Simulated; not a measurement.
# Kick test of a cell of CrSi8Mo3

The cell was found from a structure generator's guess, not taken from experiment.

Level of theory: DFT PBE, scalar-relativistic, plane waves, PAW. Plane waves to 420 eV, a k mesh through Γ of 8×8×6 on the computed 12-atom cell and Gaussian smearing (0.10 eV); no spin polarisation.

The cell below (12 atoms, space group P4/mmm (No. 123)) is relaxed within its symmetry.

```
Cr Si Mo
1.0
     4.50967    0.00000    0.00000
     0.00000    4.50967    0.00000
     0.00000    0.00000    7.79690
Cr Si Mo
1 8 3
Direct
  0.00000 0.00000 0.00000
  0.00000 0.00000 0.67030
  0.00000 0.50000 0.16155
  0.50000 0.00000 0.16155
  0.50000 0.50000 0.66578
  0.00000 0.00000 0.32970
  0.00000 0.50000 0.83845
  0.50000 0.00000 0.83845
  0.50000 0.50000 0.33422
  0.00000 0.50000 0.50000
  0.50000 0.00000 0.50000
  0.50000 0.50000 0.00000
```

For the test it was strained at random (σ = 1.5 % a component), the atoms were moved at random (σ = 0.05 Å), and all was relaxed again on a coarse 6×6×4 mesh (in the run’s order of axes) with 0.20 eV smearing, with no symmetry imposed.

Trial moments died out on the coarse mesh, so the last step has no spin; another magnetic start might hold.

**Question.** What happens?

**Answer.** It returns, within 1 meV/atom of the unmoved cell on that mesh and with the same symmetry when read at 0.1 Å. So it is stable against the distortions that fit this cell and that this random move excites. Modes that don't fit the cell aren't tested.

Wall times with 12 atoms in the input, where recorded: PBE single point (2 runs), 12 to 29 s each; PBE cell relaxation (2 runs), 1.9 to 4.2 min each. They ran on one thread of Intel Xeon Platinum 8488C (Sapphire Rapids). Launch command: `dft run input.yaml --threads 1 --pin off --max-ram 2560MiB --backend cpu --events-out ev --progress --plain --runs-dir out`. This isn't a like-for-like benchmark. The hosts were shared, and the program was a development build.
